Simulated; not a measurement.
# Y5F: from a guess to a relaxed structure

Computed with DFT PBE, scalar-relativistic, plane waves, PAW. Cutoff 420 eV, Gaussian smearing, Γ-centred meshes. Cell and atoms relax first on a coarse mesh, the cell is then made exact in the group found at 0.06 to 0.08 Å, and last on a converged mesh; the steps can't lower the symmetry of their start. No spin polarisation.

The guess for Y5F was proposed by analogy with related compounds (P-3m1, No. 164). Its size is a guess.

Space group P-3m1 (No. 164). a = 3.620 Å, b = 3.620 Å, c = 14.500 Å, α = 90.00°, β = 90.00°, γ = 120.00°
| atom | site | symmetry | x | y | z |
| --- | --- | --- | --- | --- | --- |
| Y | 2d | 3m. | 0.6667 | 0.3333 | 0.9090 |
| Y | 1b | -3m. | 0.0000 | 0.0000 | 0.5000 |
| Y | 2d | 3m. | 0.3333 | 0.6667 | 0.7040 |
| F | 1a | -3m. | 0.0000 | 0.0000 | 0.0000 |

The zero of energy is the elements' standard structures at the same level (F₂ as a molecule); no fitted shifts are applied.

Task: What does it relax into?

Result: The symmetry stays P-3m1 (No. 164). The volume per atom grows by 1.0 %, from 27.4 to 27.7 Å³. The shortest distance goes from 2.47 Å (Y–F) to 2.56 Å (Y–F). Conventional cell: a = 3.654 Å, c = 14.370 Å. Y on a site of symmetry 3m has 3 F at 2.56 Å and 12 Y at 3.52–3.65 Å; around Y on a site of symmetry -3m lie 12 Y at 3.60–3.65 Å; Y on a second site of symmetry 3m is surrounded by 12 Y at 3.52–3.65 Å; F is surrounded by 6 Y at 2.56 Å.

Space group P-3m1 (No. 164). a = 3.654 Å, b = 3.654 Å, c = 14.370 Å, α = 90.00°, β = 90.00°, γ = 120.00°
```json
{"atom": "Y", "site": "2d", "symmetry": "3m.", "x": "0.6667", "y": "0.3333", "z": "0.8989"}
{"atom": "Y", "site": "1b", "symmetry": "-3m.", "x": "0.0000", "y": "0.0000", "z": "0.5000"}
{"atom": "Y", "site": "2d", "symmetry": "3m.", "x": "0.3333", "y": "0.6667", "z": "0.7031"}
{"atom": "F", "site": "1a", "symmetry": "-3m.", "x": "0.0000", "y": "0.0000", "z": "0.0000"}
```

Task: Give its energy and gap.

Result:

| Item | Value |
| --- | --- |
| Energy over the elements | −0.75 eV/atom |
| Gap on the 12×12×2 mesh of the 6-atom cell | 0 eV (a metal) |

The last run used Gaussian smearing of 0.10 eV. A structure relaxed within its symmetry needn't be a true minimum. Another cell of the same search, in P-1, lies 85 meV/atom lower, so this cell isn't the stable form at this level.

Wall time of the runs, where recorded: PBE single point (2 runs, 6 atoms), 7.1 s each on one thread; PBE cell relaxation (3 runs, 6 to 24 atoms), 4.9 s to 2.4 min each on 1 to 4 threads. They ran on AMD EPYC 9R45 (Zen 5). Launch command of the longest: `dft run input.yaml --threads 4 --pin off --max-ram 10240MiB --backend cpu --events-out ev --progress --plain --runs-dir out`. The times give a sense of scale, and aren't a controlled comparison. The hosts were shared, and the program was a development build.
